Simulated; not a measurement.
# In4Se4 sheet: levels of theory

The task, for In4Se4 sheet: compare levels of theory.

Method: DFT LDA, scalar-relativistic, plane waves, PAW, and further levels as typed in the inputs.

## Step 1: The system as given

It takes space group P3m1 (No. 156, trigonal). The conventional cell has a = 4.000 Å, b = 4.000 Å, c = 31.558 Å, α = 90.00°, β = 90.00°, γ = 120.00°. Se (site symmetry 3m) has 3 In at 2.62 Å as nearest neighbours. Around In (site symmetry 3m) lie 3 Se at 2.62 Å and 1 In at 2.74 Å. In (site symmetry 3m) is surrounded by 3 Se at 2.63 Å and 1 In at 2.74 Å. Around Se (site symmetry 3m) lie 3 In at 2.63 Å.

As a file:

```cif
data_structure
_symmetry_space_group_name_H-M 'P 1'
_symmetry_Int_Tables_number 1
_cell_length_a 4.0000
_cell_length_b 4.0000
_cell_length_c 31.5577
_cell_angle_alpha 90.000
_cell_angle_beta 90.000
_cell_angle_gamma 120.000
_cell_volume 437.28
loop_
_atom_site_label
_atom_site_type_symbol
_atom_site_fract_x
_atom_site_fract_y
_atom_site_fract_z
_atom_site_occupancy
Se1 Se 0.33333 0.66667 0.28519 1
In1 In 0.00000 0.00000 0.32473 1
In2 In 0.00000 0.00000 0.41163 1
Se2 Se 0.33333 0.66667 0.45132 1
Se3 Se 0.00000 0.00000 0.54872 1
In3 In 0.66667 0.33333 0.58838 1
In4 In 0.66667 0.33333 0.67527 1
Se4 Se 0.00000 0.00000 0.71481 1
```

## Step 2: Single point: In4Se4 sheet, no spin

File input.yaml:

```yaml
crystal:
  lattice:
    - [4.0, 0.0, 0.0]
    - [-2.0, 3.4641016151, 0.0]
    - [0.0, 0.0, 31.5576832]
  atoms:
    - { symbol: Se, position: [0.333333, 0.666667, 0.2851920384] }
    - { symbol: In, position: [1.0, 1.0, 0.3247289332] }
    - { symbol: In, position: [1.0, 1.0, 0.4116260601] }
    - { symbol: Se, position: [0.333333, 0.666667, 0.4513219526] }
    - { symbol: Se, position: [0.0, 0.0, 0.5487153632] }
    - { symbol: In, position: [0.666667, 0.333333, 0.5883771848] }
    - { symbol: In, position: [0.666667, 0.333333, 0.6752661995] }
    - { symbol: Se, position: [0.0, 0.0, 0.7148079616] }
  periodic: [true, true, false]
scf:
  occupations: { method: gaussian, width: 0.01 }
  n_extra_bands: 6
output:
  eigenvalues: true
  eigenstates:
    kpoints:
      - [0.0, 0.0, 0.0]
      - [0.016667, 0.016667, 0.0]
      - [0.033333, 0.033333, 0.0]
      - [0.05, 0.05, 0.0]
      - [0.066667, 0.066667, 0.0]
      - [0.083333, 0.083333, 0.0]
      - [0.1, 0.1, 0.0]
      - [0.133333, 0.133333, 0.0]
      - [0.166667, 0.166667, 0.0]
      - [0.05, 0.0, 0.0]
      - [0.1, 0.0, 0.0]
      - [0.15, 0.0, 0.0]
    top_band: c3
    e_range: [-3, 4]
  write_density: true
  write_potential: true
  elf: true
  volumetric_format: npy
kpoints:
  mp_grid: { grid: [9, 9, 1] }
hamiltonian:
  xc: lda
```

The run is started by

```sh
$ dft run input.yaml --threads 8 --pin off --max-ram 24576MiB --backend cpu --events-out ev --progress --plain --runs-dir out
```

The log of the run:

```text
Warning: crystal.periodic: the lattice vector that does not repeat stood 0.000° off the slab's normal, 31.558 Å along it as the deck builds it. The run solves the slab on a vector along the normal, 50.915 Å long, with every atom where it was (on the deck's vector they left 18.00 Å outside them, and the widest stretch free of ions among them is 3.07 Å). A fractional position that the run reports is one of the run's cell, which starts as this one, and not of the deck's: it goes into a deck with that cell's vectors. The slab on that cell runs as it stands in a deck that lists each atom with its symbol and moment, types crystal.periodic and leaves out crystal.checkpoint, crystal.saddle_side, crystal.structure_sha256, crystal.space_group, crystal.setting, crystal.reduce_to_primitive, crystal.supercell, crystal.defects and each atom's wyckoff. Where those keys changed the vectors of the plane, lay the indices of each lattice_plane and lattice_line anew on these rows. Along the normal they count this vector already. An outside_sphere can name other atoms there (type this run's as sites). In the order of the run's atom list the slab is: crystal.lattice: [[4.0, 0.0, 0.0], [-2.0, 3.4641016151, 0.0], [0.0, -0.0, 50.91536640404226]]; position: [0.33333300000000005, 0.6666670000000001, 0.1767639248153365]; position: [1.0, 1.0000000000000002, 0.20126915553309227]; position: [1.0, 1.0000000000000002, 0.25512857353155893]; position: [0.33333300000000005, 0.6666670000000001, 0.2797323520827195]; position: [0.0, 0.0, 0.34009743662502206]; position: [0.6666670000000001, 0.33333300000000005, 0.3646800978054461]; position: [0.6666670000000001, 0.33333300000000005, 0.4185344878083245]; position: [0.0, 0.0, 0.4430427353110371];
Warning: the atoms were moved onto the symmetric positions of the space group found under crystal.symmetry.tolerance 1.0e-5 (fractional; no operation is sought that the atoms, as they stand in a round, miss by more than twice it, and no atom is moved by as much as it), and the run uses the moved positions. Before a round's move an operation carried an atom to 4.00e-6 Å from where it should land, the largest such distance. Atom 0 (counting from 0) moved farthest, by 2.31e-6 Å; the longest move in fractions of the cell, of whichever atom, is 0.04 of the tolerance, in 1 round. To run the atoms as typed, lower crystal.symmetry.tolerance until the operations that they miss are no longer found, or set crystal.symmetry.detect: false (a key that needs symmetry detection or time reversal refuses this as the deck is read). The cell that the run holds for the slab and the positions used, fractions of it, in the order of the run's atom list, to be typed as slab_cell_height_set says: crystal.lattice: [[3.9999999999782023, 0.0, 0.0], [-1.9999999999891012, 3.4641016151188775, 0.0], [0.0, 0.0, 50.91536640404226]]; position: [0.33333333333333337, 0.6666666666666667, 0.1767639248153365]; position: [1.0, 1.0000000000000002, 0.20126915553309227]; position: [1.0, 1.0000000000000002, 0.25512857353155893]; position: [0.33333333333333337, 0.6666666666666667, 0.2797323520827195]; position: [0.0, 0.0, 0.34009743662502206]; position: [0.6666666666666667, 0.3333333333333334, 0.3646800978054461]; position: [0.6666666666666667, 0.3333333333333334, 0.4185344878083245]; position: [0.0, 0.0, 0.4430427353110371]; The lattice was moved too: crystal.lattice keeps the space group found at crystal.symmetry.tolerance 1.0e-5 only nearly: the operation that it misses by the most changes a squared length by the fraction 1.89e-11. The run uses the lattice that is a stretch of the typed one, with no rotation, onto the one that keeps every operation to a double's rounding (on a very oblique basis the stretch itself rounds by more); the deck's lattice vector that moved farthest moved by 2.18e-11 Å. To run the lattice as typed, set crystal.symmetry.detect: false, as for the atoms. crystal.lattice made exact, in Å and degrees: [[3.9999999999782023, 0.0, 0.0], [-1.9999999999891012, 3.4641016151188775, 0.0], [0.0, 0.0, 50.91536640404226]]. It is of the cell that the run set for the slab: pasted over the deck's crystal.lattice together with the atoms' positions on it (this notice's atoms.positions_frac where the atoms moved, else slab_cell_height_set's deck.positions_frac) it runs the same cell (given as lengths and angles, that cell in the form's own orientation, a rigid turn of the misfit's size from the one run here, for which a checkpoint.post_process_only pass over this run's state can be refused: where this run relaxes nothing, give such a pass this deck's own crystal.lattice, as typed; behind a relaxation, as crystal.lattice, the state's own cell, identity.cell in its checkpoint.json), and a matrix so pasted ends this notice, except on a very skew basis of the lattice, where the rounding of the pasted numbers themselves can read as a misfit: the cell is then moved again, and that move is told again. The lattice as run is in this notice's lattice.as_run_ang field (Run.prep()["deck_notices"] in Python, the deck_notice line of an events file, deck_notices of dft run --dry-run=json, or deck_notices in record.json in the deck's checkpoint.write directory).
Warning: RAYON_NUM_THREADS=8 ignored (pool sized by the plan → 8); use --threads N
crystal.periodic: the lattice vector that does not repeat stood 0.000° off the slab's normal, 31.558 Å along it as the deck builds it. The run solves the slab on a vector along the normal, 50.915 Å long, with every atom where it was (on the deck's vector they left 18.00 Å outside them, and the widest stretch free of ions among them is 3.07 Å). A fractional position that the run reports is one of the run's cell, which starts as this one, and not of the deck's: it goes into a deck with that cell's vectors. The slab on that cell runs as it stands in a deck that lists each atom with its symbol and moment, types crystal.periodic and leaves out crystal.checkpoint, crystal.saddle_side, crystal.structure_sha256, crystal.space_group, crystal.setting, crystal.reduce_to_primitive, crystal.supercell, crystal.defects and each atom's wyckoff. Where those keys changed the vectors of the plane, lay the indices of each lattice_plane and lattice_line anew on these rows. Along the normal they count this vector already. An outside_sphere can name other atoms there (type this run's as sites). In the order of the run's atom list the slab is: crystal.lattice: [[4.0, 0.0, 0.0], [-2.0, 3.4641016151, 0.0], [0.0, -0.0, 50.91536640404226]]; position: [0.33333300000000005, 0.6666670000000001, 0.1767639248153365]; position: [1.0, 1.0000000000000002, 0.20126915553309227]; position: [1.0, 1.0000000000000002, 0.25512857353155893]; position: [0.33333300000000005, 0.6666670000000001, 0.2797323520827195]; position: [0.0, 0.0, 0.34009743662502206]; position: [0.6666670000000001, 0.33333300000000005, 0.3646800978054461]; position: [0.6666670000000001, 0.33333300000000005, 0.4185344878083245]; position: [0.0, 0.0, 0.4430427353110371];
scf.n_extra_bands = 6 over 58 filled bands (N_el = 116.0): the run solves 64 bands
Engine: dft, x86_64-unknown-linux-gnu
Pseudopotentials: kind: paw
Pseudopotential: Se, paw, valence charge 16, recommended cutoff 420 eV (normal), Se.paw
Pseudopotential: In, paw, valence charge 13, recommended cutoff 420 eV (normal), In.paw
Functional definition: SPW92
  exchange = slater_x
  correlation = pw_c
Crystal: 8 atoms, lattice volume = 705.504 Å³
Basis set: ecut = 420 eV, 13863 PW (Γ)
Bands: 64, of which v1, the nominal top of the filled ones, is band 58 counted from 1 (57 counted from 0)
Symmetry: 6 space group operations
Space group: P3m1 (ITA 156), of the structure as read, at distance tolerance 8.9e-5 Å
k-points: 12 of 81 (time reversal used)
Non-local potential: Se, projectors of the file, l = 0: 2, l = 1: 2, l = 2: 3, l = 3: 1
Non-local potential: In, projectors of the file, l = 0: 2, l = 1: 2, l = 2: 2, l = 3: 2
PAW form: soft (Blöchl's): semilocal exchange-correlation on the pseudo side does not see the compensation charge
PAW frozen core: Se, regenerated for the run's functional, and the local potential with it (the file was generated under x = pbe(κ = 0.804, μ = 0.2195149727645171), c = pbe(β = 0.06672455060314922))
PAW frozen core: In, regenerated for the run's functional, and the local potential with it (the file was generated under x = pbe(κ = 0.804, μ = 0.2195149727645171), c = pbe(β = 0.06672455060314922))
PAW one-centre angular grid: Se, 590 points (default); XC on 64 Gauss nodes
PAW one-centre angular grid: In, 590 points (default); XC on 64 Gauss nodes
Initial density: superposition of atomic densities (neutral atoms: chi_scale 0, normalization atom), corrected by the library's trained network
Initial wavefunctions: pseudopotential atomic-orbital guess
Functional: x = slater, c = lda
SCF iter   1: F=—  HF=-43365.379789 eV  |F-HF|=—  |Δ(HF+E_count)|=         —  Δρ=4.00e-3  dr2=1.82e-1  ethr=1.77e-3  ⟨swp⟩=10.1  Hψ=3853  notcnv=0
preconditioner: auto → Resta (q_TF=auto, 2.019 Å⁻¹)  ε∞=1.9  [insulator: Δε(μ)=0.909 eV  Ē_g=12.689 eV  σ=0.010 eV  W_gap=1.00  n_scr=122 (ndim 8)  ℏωp=12.2 eV  f_vac=0.669  D(μ)=0.00/eV (n_scr^D=0)  ε∞_Penn≈1.9  vacuum switching on, ρ_ref=1.2e-2 e/Å³]
SCF iter   2: F=—  HF=-43365.357295 eV  |F-HF|=—  |Δ(HF+E_count)|=   2.25e-2  Δρ=1.98e-3  dr2=1.59e-1  ethr=1.57e-4  ⟨swp⟩=3.8  Hψ=1606  notcnv=0  defer=24
SCF iter   3: F=—  HF=-43365.343828 eV  |F-HF|=—  |Δ(HF+E_count)|=   1.35e-2  Δρ=1.29e-3  dr2=4.85e-2  ethr=1.37e-4  ⟨swp⟩=2.9  Hψ=934  notcnv=0  defer=24
SCF iter   4: F=—  HF=-43365.339290 eV  |F-HF|=—  |Δ(HF+E_count)|=   4.54e-3  Δρ=6.53e-4  dr2=3.85e-3  ethr=4.18e-5  ⟨swp⟩=2.9  Hψ=1020  notcnv=0  defer=24
SCF iter   5: F=—  HF=-43365.338819 eV  |F-HF|=—  |Δ(HF+E_count)|=   4.71e-4  Δρ=2.53e-4  dr2=5.57e-4  ethr=3.32e-6  ⟨swp⟩=2.3  Hψ=1325  notcnv=0  defer=24
SCF iter   6: F=—  HF=-43365.338972 eV  |F-HF|=—  |Δ(HF+E_count)|=   1.53e-4  Δρ=1.38e-4  dr2=2.08e-3  ethr=4.80e-7  ⟨swp⟩=2.8  Hψ=1274  notcnv=0  defer=24  recentre
SCF iter   7: F=—  HF=-43365.338793 eV  |F-HF|=—  |Δ(HF+E_count)|=   1.79e-4  Δρ=3.65e-5  dr2=2.00e-5  ethr=4.80e-7  ⟨swp⟩=2.8  Hψ=1054  notcnv=0  defer=24
SCF iter   8: F=—  HF=-43365.338823 eV  |F-HF|=—  |Δ(HF+E_count)|=   3.02e-5  Δρ=1.28e-5  dr2=1.31e-6  ethr=1.73e-8  ⟨swp⟩=2.8  Hψ=1366  notcnv=0  defer=24
SCF iter   9: F=—  HF=-43365.338824 eV  |F-HF|=—  |Δ(HF+E_count)|=   3.95e-7  Δρ=7.22e-6  dr2=6.01e-7  ethr=1.13e-9  ⟨swp⟩=2.8  Hψ=1519  notcnv=0  defer=24
SCF iter  10: F=-43365.338823 eV  HF=-43365.338824 eV  |F-HF|=4.94e-8  |Δ(HF+E_count)|=   1.56e-7  Δρ=2.46e-6  dr2=5.36e-8  ethr=8.62e-11  ⟨swp⟩=11.8  Hψ=3415  notcnv=0
SCF 1 converged in 10 iterations: F = -43365.338823 eV  dr2 = 5.36e-8
NSCF: frozen V_eff on 12 k-points
WARN: The output density's exchange-correlation potential varies sharply where the density is thin. Do not read a vacuum level from v_tot or v_xc, or from such a field of the output density. On a cell that repeats whose density bears no net charge and no dipole along the vacuum's axis use v_es (v_loc + v_h of the components); under efield.dipole_correction with no amplitude use v_es + v_field, which holds any external_charges[].barrier, or the levels of the report's work_function block, which leave it out; under a non-zero efield.amplitude the vacuum is tilted and has no level; on a cell that repeats and bears such a dipole with no correction it is tilted too, and efield.dipole_correction with no amplitude gives each side of its ramp a level where efield: is served; in a cell that repeats whose density bears a net charge (total_charge, or a fill off its count) it is curved and has none; of a slab under crystal.periodic whose density bears no net charge use v_es, which has a level on each side, short of where the two are joined; of another it falls or rises all the way out and has none; of a slab beside external_charges read slab_vacuum_level instead, which it has where they leave it neutral. The grid or the basis barely resolves most such structure, and the values can differ between equally converged runs; as a rule a tighter scf.convergence.dr2_threshold does not remove it. Where the density itself ripples (under the LDA too) a higher basis.ecutwfc lessens it. The files hold the spikes' plane waves up to the density's cutoff. Files: v_tot_of_output_density and the like, and their columns of v_z.tsv (output.write_potential); v_xc_of_output_density and the like, and their columns of v_comp_z.tsv (output.write_potential_components). Measured: with its Gaussian average of σ = 0.25 Å subtracted twice, the exchange-correlation potential is over 0.1 eV at 47 of the grid points where the equally averaged density (valence and model cores) is under 1e-3 e/Å³, and 0.328 eV at the most among them, at an averaged density of 1.8e-5 e/Å³. The input density's (outcome.potential() and, of a run that writes arrays, v_tot and v_xc) is over 0.1 eV, so measured, at 46 points of its own thin density, 0.329 eV at the most. See output.write_potential in the manual, Limitations
SCF converged after 10 iterations
Free energy (F): -43365.338823 eV
Harris-Foulkes:  -43365.338824 eV  (|F-HF|=4.94e-8)
Internal energy: -43365.338823 eV  (E = F + TS)
E sigma→0 (E₀):  -43365.338823 eV
Fermi energy:    -5.321608 eV
--- Per-component energies (eV) ---
  E_band       = -3305.228843
  E_kinetic    = 1452.088490
  E_local      = -657487.957843  (includes V_loc(G=0)·N_el)
  E_nonlocal   = -875.755637
  E_hartree    = 327382.097635
  E_xc         = -1267.532329
  E_vxc        = -797.135006  (∫ρ·V_xc dr)
  E_paw        = -23370.336963  (= ΣΔE_a)
  E_vpaw       = -360.634374  (= ΣTr[D̂ρ^β])
  E_aug_tail   = -0.002341  (compensation charges beyond the density's cutoff)
  E_ewald      = 310792.052568
  E_core_change = 10.007595  (= ΣΔE_core)
  E_smearing   = -0.000000  (= −TS)
  E_closure    = 0.000000  (closes the sum)
  Σ components = -43365.338823   (vs F -43365.338823, Δ=0.00e0)
--- Band table (eV; the first three rows and the last of 12) ---
  k-point 0: bands = ["-53.0822", "-53.0822", "-53.0814", "-53.0814", "-53.0647", "-53.0647", "-53.0608", "-53.0608", "-53.0511", "-53.0511", "-53.0494", "-53.0494", "-53.0396", "-53.0375", "-53.0274", "-53.0274", "-53.0239", "-53.0239", "-53.0136", "-53.0103", "-20.2155", "-20.2115", "-19.9918", "-19.9918", "-19.9874", "-19.9874", "-19.8892", "-19.8892", "-19.8846", "-19.8846", "-19.8819", "-19.8819", "-19.8776", "-19.8776", "-19.7042", "-19.6952", "-19.6832", "-19.6832", "-19.6786", "-19.6786", "-19.0120", "-18.8744", "-18.7706", "-18.6523", "-11.7729", "-11.5953", "-9.4837", "-9.0231", "-6.7772", "-6.7772", "-6.6821", "-6.6821", "-6.6441", "-6.6441", "-6.6102", "-6.5709", "-6.5709", "-5.8523", "-4.8639", "-4.1827", "-3.4815", "-3.4451", "-1.2306", "-1.2306"]
  k-point 1: bands = ["-53.0822", "-53.0822", "-53.0814", "-53.0814", "-53.0647", "-53.0646", "-53.0608", "-53.0608", "-53.0512", "-53.0511", "-53.0494", "-53.0494", "-53.0396", "-53.0375", "-53.0274", "-53.0274", "-53.0240", "-53.0239", "-53.0136", "-53.0103", "-20.2162", "-20.2122", "-20.0441", "-20.0383", "-19.9903", "-19.9859", "-19.9607", "-19.9534", "-19.8867", "-19.8822", "-19.8801", "-19.8754", "-19.8745", "-19.8702", "-19.7257", "-19.7203", "-19.6843", "-19.6797", "-19.6268", "-19.6224", "-18.8670", "-18.7365", "-18.6431", "-18.5301", "-11.6976", "-11.5454", "-9.4787", "-9.1594", "-7.5664", "-7.3940", "-7.3453", "-7.1755", "-6.9483", "-6.8369", "-6.7901", "-6.6983", "-6.3423", "-5.7795", "-4.1567", "-3.7533", "-2.8750", "-2.8640", "-1.7965", "-1.7616"]
  k-point 2: bands = ["-53.0822", "-53.0821", "-53.0814", "-53.0813", "-53.0647", "-53.0645", "-53.0608", "-53.0607", "-53.0512", "-53.0511", "-53.0494", "-53.0494", "-53.0395", "-53.0374", "-53.0274", "-53.0274", "-53.0240", "-53.0239", "-53.0136", "-53.0102", "-20.2366", "-20.2316", "-20.1245", "-20.1180", "-20.0822", "-20.0720", "-19.9887", "-19.9843", "-19.8967", "-19.8923", "-19.8571", "-19.8531", "-19.8522", "-19.8490", "-19.7386", "-19.7338", "-19.6870", "-19.6824", "-19.5703", "-19.5658", "-18.5138", "-18.3968", "-18.3203", "-18.2211", "-11.5523", "-11.4863", "-9.7524", "-9.6906", "-8.6840", "-8.3860", "-8.1449", "-7.5959", "-7.3203", "-7.1894", "-7.1202", "-7.0024", "-6.2920", "-5.9722", "-3.5275", "-3.3911", "-3.2125", "-2.9998", "-1.4991", "-1.4373"]
  k-point 11: bands = ["-53.0820", "-53.0820", "-53.0812", "-53.0812", "-53.0645", "-53.0645", "-53.0607", "-53.0607", "-53.0512", "-53.0512", "-53.0494", "-53.0494", "-53.0394", "-53.0373", "-53.0275", "-53.0274", "-53.0240", "-53.0240", "-53.0135", "-53.0101", "-20.3491", "-20.3453", "-20.2457", "-20.2419", "-20.1439", "-20.1397", "-20.0162", "-20.0118", "-19.8851", "-19.8806", "-19.8376", "-19.8330", "-19.8232", "-19.8188", "-19.7233", "-19.7188", "-19.7174", "-19.7129", "-19.5026", "-19.4981", "-17.5144", "-17.5122", "-17.4309", "-17.4278", "-11.8232", "-11.8177", "-11.0133", "-11.0041", "-9.4844", "-9.4563", "-9.1391", "-9.1065", "-8.0553", "-7.9680", "-7.5933", "-7.4746", "-7.3144", "-7.1612", "-3.6788", "-3.6096", "-2.9525", "-2.9236", "-2.1072", "-2.0343"]
```

Wall time 13 s (8 threads of Intel Xeon Platinum 8488C (Sapphire Rapids), shared host); peak memory 2.3 GiB.

Density in a lattice plane of the grid's cell (edges 4.00 and 50.92 Å, at 0.000 of the third edge), which holds In and Se.

Ten even steps from '0' (0.00 e/Å³) to '9' (16.00 e/Å³):
```
000000
000000
000000
000000
000000
000000
000000
000000
000000
000000
900000
000000
400000
000000
610001
710001
000000
000000
000000
000000
```
Columns run along the first of these edges and rows up along the second, over one cell in 6 and 20 even steps from the bottom left corner. Atoms in the plane (fractional): In at (0.00, 0.20), In at (0.00, 0.26), Se at (0.00, 0.34), Se at (0.00, 0.44).

ELF in the same plane.

Values, 12 rows by 6 columns:
```
0.00 0.00 0.00 0.00 0.00 0.00
0.00 0.00 0.00 0.00 0.00 0.00
0.00 0.00 0.00 0.00 0.00 0.00
0.00 0.00 0.00 0.00 0.00 0.00
0.00 0.00 0.00 0.00 0.00 0.00
0.07 0.04 0.00 0.00 0.00 0.04
0.56 0.46 0.23 0.23 0.23 0.46
0.44 0.79 0.55 0.06 0.55 0.79
0.01 0.22 0.22 0.17 0.22 0.22
0.08 0.15 0.55 0.69 0.55 0.15
0.00 0.00 0.00 0.00 0.00 0.00
0.00 0.00 0.00 0.00 0.00 0.00
```
Columns run along the first of these edges and rows up along the second, over one cell in 6 and 12 even steps from the bottom left corner. Atoms in the plane (fractional): In at (0.00, 0.20), In at (0.00, 0.26), Se at (0.00, 0.34), Se at (0.00, 0.44).

Both are smooth fields of the valence electrons: close to the nuclei they are not physical.

Maxima of ELF outside the ion cores: 0.88 beside Se, off the lines to its neighbours, 1.0 Å from Se; 0.81 on the Se–In line, 0.9 Å from Se; 0.57 between the atoms, 1.5 Å from In.

[end of part 1 of 2]
